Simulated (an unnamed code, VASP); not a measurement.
MgSe: VASP beside the unnamed code

```
CELL_PARAMETERS angstrom
0.00000 2.97275 2.97275
2.97275 0.00000 2.97275
2.97275 2.97275 0.00000
ATOMIC_POSITIONS crystal
Mg 0.00000 0.00000 0.00000
Se 0.25000 0.25000 0.25000
```

Change from the starting cell: volume scaled by 0.975.

Alike in both runs: task single point; functional PBE; k mesh 10 × 10 × 10; occupations fermi-dirac, width 0.03 eV; no spin polarisation.

|  | VASP | unnamed code |
| --- | --- | --- |
| version | VASP 6.6.1 | unnamed code |
| potentials or method | VASP PAW PBE potentials, release 64 (Mg, Se), cutoff 520 eV | all-electron LAPW, scalar-relativistic |

The unnamed code gave:

| Property | Result |
| --- | --- |
| gap on the k mesh at the Fermi level (eV) | 2.65 |
| pressure (GPa) | 1.2 |

What did VASP give for the same quantities?

gap on the k mesh at the Fermi level (eV): 2.64; pressure (GPa): 1.1.

The unnamed code ran all-electron here, so the differences hold the error of VASP's frozen core and of both bases.

Time and hardware:

|  | VASP | unnamed code |
| --- | --- | --- |
| wall time | not given | 13 s |
| run on | 1 core | 1 thread |
| processor | Intel Xeon 6975P-C (Granite Rapids) | Arm Neoverse V2 |
| launch command | `mpirun -np 1 vasp_std > vasp.out` | `dft run input.yaml --threads 1 --pin off --max-ram 2048MiB --backend cpu --events-out ev --progress --plain --runs-dir out` |

Each run was timed once on a host shared with other jobs, which can slow it. A run may also have computed things that aren't shown. The unnamed code was a development build.
